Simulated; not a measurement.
## A Se vacancy in zincblende ZnSe, 63 atoms, charge +2

Theory: DFT, PBEsol, PAW, plane waves.

Command:

```sh
dft run in.yaml --threads 8 --pin off --max-ram 118750MiB --runs-dir r --events-out ev --progress --plain --backend cuda --devices 0, --max-vram 170GiB
```

The input less its lattice and atoms:

```yaml
crystal:
  symmetry: { detect: false }
kpoints:
  mp_grid: { grid: [1, 1, 1], shift: [0.25, 0.25, 0.25] }
hamiltonian:
  xc: pbesol
total_charge: 2
scf:
  occupations: { method: fermi_dirac, width: 0.01 }
relax:
  f_tol: 0.03
  max_steps: 80
  escape_saddle: false
  adjacent_minimum: "off"
output:
  forces: true
  eigenvalues: true
  populations: true
  charged_corrections: { epsilon: 8.6 }
```

Start:

```
Zn Se
1.0
    11.26675    0.00000    0.00000
     0.00000   11.26675    0.00000
     0.00000    0.00000   11.26675
Zn Se
32 31
Direct
  0.00024 0.99772 0.99999
  0.99902 0.99717 0.50242
  0.00135 0.50173 0.99800
  0.00225 0.50128 0.49842
  0.50059 0.99773 0.99936
  0.50272 0.00370 0.49893
  0.49755 0.50226 0.99648
  0.50179 0.49919 0.49990
  0.24979 0.24887 0.00100
  0.25338 0.24677 0.49905
  0.25085 0.75119 0.00122
  0.24990 0.75213 0.49940
  0.75073 0.24999 0.99870
  0.75338 0.24745 0.49912
  0.74877 0.74963 0.00120
  0.74942 0.74966 0.49779
  0.24839 0.00054 0.24883
  0.25103 0.00019 0.74961
  0.24894 0.50022 0.24860
  0.24903 0.50069 0.74819
  0.75214 0.00035 0.24975
  0.75302 0.00049 0.74755
  0.75065 0.49757 0.25089
  0.75074 0.50112 0.75231
  0.99991 0.25093 0.24909
  0.99990 0.24897 0.74972
  0.00051 0.74787 0.25209
  0.99649 0.75182 0.75044
  0.50009 0.24738 0.24942
  0.49898 0.25100 0.74964
  0.49844 0.75327 0.25173
  0.49801 0.75066 0.74931
  0.12845 0.12658 0.12654
  0.12576 0.12505 0.62645
  0.12607 0.62455 0.12499
  0.12520 0.62546 0.62451
  0.62407 0.12904 0.12632
  0.62438 0.12774 0.62286
  0.62444 0.62403 0.12651
  0.37409 0.37457 0.12580
  0.37272 0.37689 0.62963
  0.37420 0.87850 0.12364
  0.37555 0.87319 0.62575
  0.87533 0.37292 0.12375
  0.87383 0.37337 0.62242
  0.87507 0.87704 0.12429
  0.87626 0.87367 0.62255
  0.37876 0.12560 0.37561
  0.37429 0.12258 0.87699
  0.37472 0.62451 0.37500
  0.37407 0.62223 0.87342
  0.87562 0.12323 0.37509
  0.87471 0.12369 0.87375
  0.87352 0.62531 0.37692
  0.87480 0.62566 0.87107
  0.12788 0.37424 0.37481
  0.12626 0.37400 0.87308
  0.12648 0.87487 0.37517
  0.12304 0.87420 0.87294
  0.62292 0.37567 0.37399
  0.62650 0.37211 0.87670
  0.62561 0.87782 0.37245
  0.62473 0.87634 0.87708
```

Steps:

```tsv
step	energy less the first (eV)	largest force component (eV/Å)
start	0.000	1.051
1	-1.104	0.596
2	-1.647	0.246
3	-1.806	0.031
4	-1.809	0.011
```

A structure on the way, about -1.65 eV from the start:

```xyz
63
Lattice="11.2667 0.0000 0.0000 0.0000 11.2667 0.0000 0.0000 0.0000 11.2667" Properties=species:S:1:pos:R:3 pbc="T T T"
Zn    0.0141   11.2638    0.0059
Zn    0.0110   11.2651    5.6304
Zn    0.0180    5.6263   11.2635
Zn    0.0474    5.6360    5.6320
Zn    5.6339    0.0022    0.0017
Zn    5.6505    0.0469    5.6330
Zn    5.6264    5.6442    0.0232
Zn    5.4139    5.4049    5.4097
Zn    2.8162    2.8114    0.0065
Zn    2.8231    2.7973    5.6176
Zn    2.8115    8.4674    0.0146
Zn    2.7896    8.4558    5.6330
Zn    8.4659    2.8072    0.0047
Zn    8.4654    2.7778    5.6279
Zn    8.4428    8.4480    0.0473
Zn    8.6677    8.6726    5.3915
Zn    2.8054    0.0113    2.8071
Zn    2.8160    0.0131    8.4584
Zn    2.8093    5.6183    2.8021
Zn    2.7747    5.6399    8.4382
Zn    8.4741    0.0170    2.8012
Zn    8.4603    0.0411    8.4439
Zn    8.4466    5.6204    2.7800
Zn    8.6805    5.4012    8.6766
Zn    0.0098    2.8211    2.8101
Zn    0.0110    2.8079    8.4557
Zn    0.0106    8.4536    2.8172
Zn    0.0225    8.4575    8.4527
Zn    5.6219    2.8009    2.7965
Zn    5.6290    2.7896    8.4521
Zn    5.6263    8.4563    2.7897
Zn    5.4060    8.6817    8.6801
Se    1.4078    1.4102    1.4037
Se    1.4110    1.4059    7.0395
Se    1.4096    7.0415    1.4058
Se    1.4027    7.0536    7.0383
Se    7.0456    1.4074    1.4029
Se    7.0460    1.4184    7.0421
Se    7.0314    7.0375    1.4143
Se    4.2252    4.2240    1.4043
Se    4.2181    4.2254    7.0730
Se    4.2238    9.8666    1.4029
Se    4.2276    9.8662    7.0026
Se    9.8636    4.2239    1.3960
Se    9.8625    4.2202    7.0046
Se    9.8650    9.8551    1.4106
Se    9.8561    9.8581    7.0630
Se    4.2305    1.4045    4.2158
Se    4.2263    1.4020    9.8602
Se    4.2192    7.0673    4.2204
Se    4.2116    7.0116    9.8530
Se    9.8706    1.4009    4.2210
Se    9.8663    1.4063    9.8570
Se    9.8573    6.9990    4.2162
Se    9.8566    7.0788    9.8615
Se    1.4203    4.2188    4.2246
Se    1.4100    4.2204    9.8493
Se    1.4082    9.8563    4.2208
Se    1.4139    9.8574    9.8516
Se    7.0718    4.2071    4.2150
Se    7.0130    4.2139    9.8655
Se    7.0132    9.8730    4.2058
Se    7.0801    9.8630    9.8599
```

End:

```xyz
63
Lattice="11.2667 0.0000 0.0000 0.0000 11.2667 0.0000 0.0000 0.0000 11.2667" Properties=species:S:1:pos:R:3 pbc="T T T"
Zn    0.0102    0.0072    0.0047
Zn    0.0220    0.0190    5.6237
Zn    0.0222    5.6263    0.0163
Zn    0.0434    5.6362    5.6332
Zn    5.6289    0.0194    0.0166
Zn    5.6388    0.0408    5.6336
Zn    5.6382    5.6365    0.0375
Zn    5.2915    5.2890    5.2861
Zn    2.8152    2.8128    0.0019
Zn    2.8003    2.7970    5.6220
Zn    2.8019    8.4546    0.0182
Zn    2.7790    8.4467    5.6342
Zn    8.4568    2.7995    0.0178
Zn    8.4490    2.7765    5.6333
Zn    8.4547    8.4527    0.0435
Zn    8.7962    8.7940    5.2921
Zn    2.8149    0.0046    2.8098
Zn    2.8027    0.0212    8.4512
Zn    2.8000    5.6249    2.7945
Zn    2.7785    5.6368    8.4430
Zn    8.4572    0.0213    2.7970
Zn    8.4552    0.0459    8.4493
Zn    8.4483    5.6358    2.7737
Zn    8.7970    5.2960    8.7915
Zn    0.0072    2.8130    2.8101
Zn    0.0235    2.7995    8.4512
Zn    0.0233    8.4538    2.7975
Zn    0.0473    8.4534    8.4499
Zn    5.6274    2.7966    2.7941
Zn    5.6386    2.7772    8.4433
Zn    5.6385    8.4469    2.7745
Zn    5.2979    8.7943    8.7923
Se    1.4106    1.4085    1.4055
Se    1.4093    1.4067    7.0368
Se    1.4091    7.0397    1.4041
Se    1.4066    7.0413    7.0381
Se    7.0425    1.4068    1.4038
Se    7.0430    1.4053    7.0380
Se    7.0425    7.0407    1.4025
Se    4.2222    4.2196    1.4051
Se    4.2007    4.1989    7.0723
Se    4.2225    9.8594    1.4017
Se    4.2038    9.8762    7.0012
Se    9.8616    4.2203    1.4016
Se    9.8787    4.2009    7.0011
Se    9.8664    9.8636    1.4113
Se    9.8847    9.8830    7.0791
Se    4.2221    1.4075    4.2168
Se    4.2228    1.4048    9.8565
Se    4.2008    7.0752    4.1961
Se    4.2027    7.0038    9.8736
Se    9.8621    1.4047    4.2177
Se    9.8663    1.4137    9.8609
Se    9.8780    7.0033    4.1981
Se    9.8852    7.0826    9.8807
Se    1.4105    4.2197    4.2171
Se    1.4071    4.2202    9.8561
Se    1.4071    9.8590    4.2175
Se    1.4165    9.8639    9.8606
Se    7.0771    4.1983    4.1958
Se    7.0063    4.2010    9.8736
Se    7.0063    9.8770    4.1976
Se    7.0850    9.8831    9.8802
```

Self-consistency was reached.

Time: 4.9 s of wall time on one NVIDIA GB200 with 8 processor threads, on a host shared with other runs; peak host memory 2.1 GiB.

(1) How much energy did the relaxation gain, and which atom moved most?

Results:

(1) 1.81 eV in 4 steps, from a start with small random displacements; atom 8 (Zn) moved 0.60 Å, the median atom 0.04 Å (drift of the whole cell removed).
